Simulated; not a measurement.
A series in volume per atom on LaAg

Plane-wave density functional theory, PAW datasets, Gaussian smearing 0.05 eV: one cell with all forces under 0.002 eV/angstrom; stress (xx yy zz yz xz xy) and pressure positive in compression; spin moments; energy counted from the lowest of this functional's runs near zero pressure. The results are calculated, by an electronic-structure code.

Cell of the first row (space group Pm-3m, No. 221):
```
LaAg
1.0
      3.7408     0.0000     0.0000
      0.0000     3.7408     0.0000
      0.0000     0.0000     3.7408
La Ag
1 1
Direct
  0.00000 0.00000 0.00000
  0.50000 0.50000 0.50000
```

Settings of every row: functional RPBE; exact exchange fraction 0; fraction rule fixed; exchange screening 0 Å⁻¹; dispersion D4; spin treatment none; moment partition spheres; spin axis none; wave cutoff 420 eV; k mesh 8x8x8; SCF start atoms; lower state search light; symmetry use detected.

Atom first moment, atom hubbard u: 0 on all atoms.

Limits: no spin-orbit coupling, which matters for these elements.

| row | volume per atom (Å³) | dispersion energy (meV per atom) | pressure (GPa) | energy above zero pressure cell (meV per atom) |
| --- | --- | --- | --- | --- |
| 1 | 26.175 | -666.9 | 2.37 | 7.76 |
| 2 | 26.579 | -657.3 | 1.43 | 2.98 |
| 3 | 26.72 | -654 | 1.12 | 1.87 |
| 4 | 26.832 | ? | ? | ? |
| 5 | 27.265 | -641.7 | 0 | 0 |
| 6 | 27.81 | -629.8 | -1.01 | 1.75 |
| 7 | 28.356 | -618.4 | -1.92 | 6.77 |

Question: what dispersion energy and pressure should row 4 give?

Worked fit of dispersion energy. Take u = (V_r/V)^(2/3) − 1 with V_r = 26.992 Å³ an atom, which is twice the finite (Eulerian) strain; such expansions in the strain, on which the Birch-Murnaghan equation of state is built, carry the rest volume and the bulk modulus. The shown rows have u = 0.0207, 0.01033, 0.00677, -0.00669, -0.01971, -0.03233. Least squares give dispersion energy = −647.8 − 917.3 × u − 245 × u² meV per atom; a straight line predicts inner rows, each left out in turn, worse (root mean square 0.065 against 0.03 meV per atom). All shown rows lie on it to the printed digit. The withheld row has u = 0.00397, so the fit gives −647.8 − 917.3 × (0.00397) − 245 × (0.00397)² = -651.4 meV per atom.

The calculation gave -651.5 meV per atom. The fit lies 0.1 meV per atom (0.21 % of the column's range) above it, one unit of the last digit.

Worked fit of pressure. Take u = (V_r/V)^(2/3) − 1 with V_r = 26.992 Å³ an atom, which is twice the finite (Eulerian) strain; such expansions in the strain, on which the Birch-Murnaghan equation of state is built, carry the rest volume and the bulk modulus. The shown rows have u = 0.0207, 0.01033, 0.00677, -0.00669, -0.01971, -0.03233. Least squares give pressure = 0.546 + 83.25 × u + 227.3 × u² + 367 × u³ GPa; a parabola predicts inner rows, each left out in turn, worse (root mean square 0.0025 against 0.0015 GPa). All shown rows lie on it to the printed digit. The pressure vanishes at u = -0.0067, or V = 27.26 Å³ an atom, and there the bulk modulus at fixed shape and fractions is B = −V dP/dV = (2/3)(1 + u) dP/du = 53.2 GPa. The withheld row has u = 0.00397, so the fit gives 0.546 + 83.25 × (0.00397) + 227.3 × (0.00397)² + 367 × (0.00397)³ = 0.88 GPa.

The calculation gave 0.88 GPa. The fit meets it to the printed digit.

The other values of row 4: energy above zero pressure cell 1.17 meV per atom.

Cost: 7 timed runs behind this (inputs of 2 atoms) needed 0.81 to 0.85 s of wall time each (median 0.83 s), on 4 threads of Arm Neoverse V1. Launch command: `dft run input.yaml --threads 4 --pin off --max-ram 6144MiB --backend cpu --events-out ev --progress --plain --runs-dir out`. The hosts were shared with other jobs. The program was a development build.
